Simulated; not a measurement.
A plane-wave DFT run (scalar-relativistic PAW potentials unless the input names others): input and command.

```yaml
crystal:
  lattice:
    - [4.3716614235, 0.008131223, 0.0676470592]
    - [0.8531695379, 4.2943646136, -0.1943044506]
    - [0.4710407244, 0.7730293502, 4.7441498417]
  atoms:
    - { symbol: Ca, position: [0.0, 0.0, 0.5] }
    - { symbol: B, position: [0.6114819629, 0.6099666856, 0.7254601775] }
    - { symbol: B, position: [0.6151807915, 0.6159891532, 0.3906148142] }
    - { symbol: B, position: [0.3885180371, 0.3900333144, 0.2745398225] }
    - { symbol: B, position: [0.6163865395, 0.6158533046, 0.0575561544] }
    - { symbol: B, position: [0.3836134605, 0.3841466954, 0.9424438456] }
    - { symbol: B, position: [0.3848192085, 0.3840108468, 0.6093851858] }
basis:
  ecutwfc: 420
kpoints:
  mp_grid: { grid: [10, 10, 8] }
hamiltonian:
  xc: pbe
  pseudopotentials: { kind: nc }
scf:
  occupations: { method: gaussian, width: 0.1 }
  max_iter: 80
output:
  forces: true
  eigenvalues: true
  stress: true
magnetization:
  spin_polarized: true
  spin_orbit: true
```

```bash
dft run input.yaml --threads 1 --pin off --max-ram 2560MiB --backend cpu --events-out ev --progress --plain --runs-dir out
```

What is wrong with this input?

The program refuses it, because of spin-orbit coupling on scalar files and without noncollinear: true (magnetization: not typed → {"spin_polarized": true, "spin_orbit": true}; hamiltonian.pseudopotentials: not typed → {"kind": "nc"}). Without those keys it is accepted.

Abridged log:
```
Error: 2 input errors — fix all and re-run
  1. inconsistent input (magnetization.spin_orbit, magnetization.noncollinear): true requires noncollinear: true — spin–orbit coupling acts on 2-spinor wavefunctions; set both flags
  2. inconsistent input (magnetization.spin_orbit, hamiltonian.pseudopotentials.kind): true requires a fully-relativistic hamiltonian.pseudopotentials.kind (nc_fr or paw_fr), or kind: all_electron without datasets and paw, which then solves Dirac's equation on LAPW. paw_fr resolves this project's PAW files (source: dft) by j as it reads them
```